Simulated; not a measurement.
Theory: DFT PBE, scalar-relativistic, plane waves, PAW. Settings: cutoff 420 eV, Γ-centred meshes spaced at most about 0.3 Å⁻¹, and about 0.25 Å⁻¹ or finer for metals (2π included), Gaussian smearing. No spin polarisation.

Each guess is relaxed in cell and atoms at zero pressure, on a coarse mesh first where it starts far from rest and then on a converged one. The steps can't lower the symmetry of the start, but it can rise. Energies are static (0 K, no zero-point motion).

Two unrelaxed guesses for Be2ZnSe3:

A.

```
CELL_PARAMETERS angstrom
4.29275 0.00000 0.00000
-2.14637 3.71763 0.00000
0.00000 0.00000 5.37875
ATOMIC_POSITIONS crystal
Be 0.00000 0.00000 0.21720
Be 0.00000 0.00000 0.78280
Zn 0.00000 0.00000 0.50000
Se 0.50000 0.00000 0.00000
Se 0.00000 0.50000 0.00000
Se 0.50000 0.50000 0.00000
```

B.

```
CELL_PARAMETERS angstrom
3.73962 0.00000 0.00000
0.00000 3.73962 0.00000
0.00000 0.00000 8.23873
ATOMIC_POSITIONS crystal
Be 0.00000 0.50000 0.73150
Be 0.50000 0.00000 0.26850
Zn 0.00000 0.00000 0.00000
Se 0.00000 0.50000 0.38350
Se 0.50000 0.00000 0.61650
Se 0.50000 0.50000 0.00000
```

Problem. Do they relax into the same structure? If not, which is lower?

Solution. No. B ends lower, by 0.99 eV/atom. A: P6/mmm at 14.3 Å³/atom → P6/mmm at 28.4 Å³/atom; B: P-4m2 at 19.2 Å³/atom → P-4m2 at 24.0 Å³/atom. Counting Se atoms around Be and Zn (those within 1.25 times the shortest such distance or 1.15 times the sum of covalent radii; a plus sign parts nearer from farther groups; the shortest distance is added where it is long for a bond), the end of A has Be 6 from 2.9 Å, Zn 12 from 4.3 Å and the end of B has Be 1+4, Zn 4. End of A. Conventional cell: a = 5.429 Å, c = 6.679 Å. Around Be lie 1 Be at 2.13 Å, 1 Zn at 2.28 Å and 6 Se at 2.92 Å; Zn is surrounded by 2 Be at 2.28 Å; Se is surrounded by 4 Se at 2.71 Å and 4 Be at 2.92 Å. End of B. Conventional cell: a = 3.470 Å, c = 11.954 Å. Around Be lie 1 Se at 2.20 Å and 4 Se at 2.52 Å; Zn has 4 Se at 2.45 Å; Se on a site of symmetry 2mm has 1 Be at 2.20 Å and 4 Be at 2.52 Å; 1 more site not described.

Ends held by symmetry can be saddle points. Neither end is the lowest form computed: that has space group P1 (No. 1) and lies 0.31 eV/atom below the better end. No dispersion correction is applied, so the spacing and binding between layers, chains or molecules are poorly described (P-4m2), and this can change margins and order among such cells. Some types were kept out of the candidates beforehand, so the set may lack a known form.
